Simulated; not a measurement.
**ReO3-type GdCl₃**

Method: PBEsol, scalar-relativistic; collinear spin; PAW, 420 eV, 6×6×6 k-mesh, Gaussian smearing of 0.05 eV. The datasets are the program's generated set soft_2.

```xyz
4
Lattice="5.2825 0.0000 0.0000 0.0000 5.2825 0.0000 0.0000 0.0000 5.2825" Properties=species:S:1:pos:R:3 pbc="T T T"
Gd    0.0000    0.0000    0.0000
Cl    2.6413    0.0000    0.0000
Cl    0.0000    0.0000    2.6413
Cl    0.0000    2.6413    0.0000
```

This is a trial structure; measured cells of the compound in the Crystallography Open Database are in space group P63/m. The ideal cubic cell shuts out tilts of the octahedra, which such structures often take.

Magnetic state: ferromagnetic, site spin moments Gd 6.87 μB.

The cell above was scaled in volume, its shape and atoms being fixed by the lattice's symmetry. Energies are counted from the cell above.

```
V (Å³/atom)  ΔE (meV/atom)  P from the stress (GPa)
     35.378           7.41                     1.67
     36.115           1.78                     0.79
     36.852           0.00                     0.00
     37.589           1.66                    -0.71
     38.326           6.42                    -1.35
```

Q: Do the energies and the pressures agree? Compare −ΔE/ΔV between neighbouring points (1 meV/Å³ = 0.1602 GPa) with the mean of their pressures.

A: 
```tsv
interval (Å³/atom)	−ΔE/ΔV (GPa)	mean P (GPa)
35.38 to 36.12	1.2	1.2
36.12 to 36.85	0.4	0.4
36.85 to 37.59	-0.4	-0.4
37.59 to 38.33	-1.0	-1.0
```
They differ by 0.01 GPa at most.

Q: What do the two routes give for V0, B0 and B0′?

A: A third-order Birch–Murnaghan fit of the energies: V0 = 36.85 Å³/atom, B0 = 37 GPa, B0′ = 4.4. A polynomial of P in ln V, with B = −dP/d ln V at P = 0: V0 = 36.85 Å³/atom, B0 = 37 GPa, B0′ = 4.5.

B0·V0 = 37.4 GPa × 36.85 Å³ = 8.61 eV/atom sets the scale: near the minimum ΔE ≈ ½ B0 V0 x², with x = V/V0 − 1, and a pressure of 0.4 GPa squeezes the volume by about 1 %. At the ends of the curve: x = −4.0 % predicts 6.9 meV/atom and the run gives 7.4; x = +4.0 % predicts 6.9 meV/atom and the run gives 6.4. The curve is steeper than the parabola on the compressed side and flatter on the expanded side: the bulk modulus rises with pressure.

 Scalar-relativistic only: spin–orbit splittings of the heavy atoms' levels are missing. The program warned that the potential is rough where the density is thin (voids or gaps), so long spacings are poorly fixed. Site moments are of spin, integrated over atomic spheres. No antiparallel order was tried.

Timing: 5 of the runs behind this (inputs of 4 atoms) needed 8.5 to 21 s of wall time each (median 8.8 s), on 4 threads (processor not recorded). Launch command: `dft run input.yaml --threads 4 --pin off --max-ram 4096MiB --backend cpu --events-out ev --progress --plain --runs-dir out`. The program was a development build.
